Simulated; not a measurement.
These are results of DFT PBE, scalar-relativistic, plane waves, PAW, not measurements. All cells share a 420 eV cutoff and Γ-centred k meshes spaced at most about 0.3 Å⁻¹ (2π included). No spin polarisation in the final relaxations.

All energies are static (0 K, no zero-point motion).

Two forms of BeZn5O6 were relaxed alike.

A.

```yaml
crystal:
  lattice:
    - [2.13827, -6.47611, 0.00000]
    - [2.13827, 6.47611, 0.00000]
    - [0.00000, 0.00000, 4.19624]
  atoms:
    - { symbol: Be, position: [0.00000, 0.00000, 0.00000] }
    - { symbol: Zn, position: [0.34180, 0.65820, 0.00000] }
    - { symbol: Zn, position: [0.65820, 0.34180, 0.00000] }
    - { symbol: Zn, position: [0.50000, 0.50000, 0.50000] }
    - { symbol: Zn, position: [0.83810, 0.16190, 0.50000] }
    - { symbol: Zn, position: [0.16190, 0.83810, 0.50000] }
    - { symbol: O, position: [0.32668, 0.67332, 0.50000] }
    - { symbol: O, position: [0.67332, 0.32668, 0.50000] }
    - { symbol: O, position: [0.00000, 0.00000, 0.50000] }
    - { symbol: O, position: [0.86204, 0.13796, 0.00000] }
    - { symbol: O, position: [0.13796, 0.86204, 0.00000] }
    - { symbol: O, position: [0.50000, 0.50000, 0.00000] }
```

B.

```yaml
crystal:
  lattice:
    - [2.95019, 0.00000, 0.00000]
    - [0.00000, 4.29331, 0.00000]
    - [0.00000, 0.00000, 9.04162]
  atoms:
    - { symbol: Be, position: [0.00000, 0.00000, 0.00000] }
    - { symbol: Zn, position: [0.00000, 0.00000, 0.67471] }
    - { symbol: Zn, position: [0.50000, 0.50000, 0.84127] }
    - { symbol: Zn, position: [0.50000, 0.50000, 0.15873] }
    - { symbol: Zn, position: [0.00000, 0.00000, 0.32529] }
    - { symbol: Zn, position: [0.50000, 0.50000, 0.50000] }
    - { symbol: O, position: [0.00000, 0.50000, 0.66960] }
    - { symbol: O, position: [0.50000, 0.00000, 0.85856] }
    - { symbol: O, position: [0.00000, 0.50000, 0.00000] }
    - { symbol: O, position: [0.50000, 0.00000, 0.14144] }
    - { symbol: O, position: [0.00000, 0.50000, 0.33040] }
    - { symbol: O, position: [0.50000, 0.00000, 0.50000] }
```

Problem. Which form is favoured at zero pressure, and by what margin per atom?

Solution. They are level within the accuracy (under 1 meV/atom apart). A has Be and Zn ordered on rock salt sites, space group Cmmm (No. 65), 9.7 Å³/atom and a gap of 0.75 eV on its mesh; B has Be and Zn ordered on rock salt sites, space group Pmmm (No. 47), 9.5 Å³/atom and a gap of 0.93 eV. Counting O atoms around Be and Zn (those within 1.25 times the shortest such distance or 1.15 times the sum of covalent radii; a plus sign parts nearer from farther groups; the shortest distance is added where it exceeds 1.18 times the sum of covalent radii; a slash parts the counts of unlike sites), A has Be 2+4, Zn 5/6 and B has Be 4+2 from 2.0 Å, Zn 6. In A, Be is surrounded by 2 O at 1.79 Å and 4 O at 2.10–2.14 Å; around Zn on a site of symmetry m2m lie 5 O at 2.05–2.15 Å; around O on a site of symmetry m2m lie 6 Zn at 2.11–2.24 Å; 5 more sites not described. In B, Be is surrounded by 4 O at 1.95 Å and 2 O at 2.15 Å; Zn on a site of symmetry mm2 has 6 O at 2.15–2.22 Å; O on a site of symmetry mm2 is surrounded by 6 Zn at 2.13–2.15 Å; 5 more sites not described. Both come from invented guesses. A third cell relaxed alike, in P-3m1, lies 10 meV/atom below the lower of the two.

Kohn–Sham gaps at this level usually fall short of measured ones. Cells relaxed within their symmetry can be saddle points.

Timing: 3 of the runs behind this (PBE cell relaxation; inputs of 12 atoms) needed 92 s to 12 min of wall time each, on one thread of Intel Xeon at 2.5 GHz (Skylake/Cascade Lake). Launch command: `dft run input.yaml --threads 1 --pin off --max-ram 2560MiB --backend cpu --events-out ev --progress --plain --runs-dir out`. The hosts were shared, and the program was a development build.
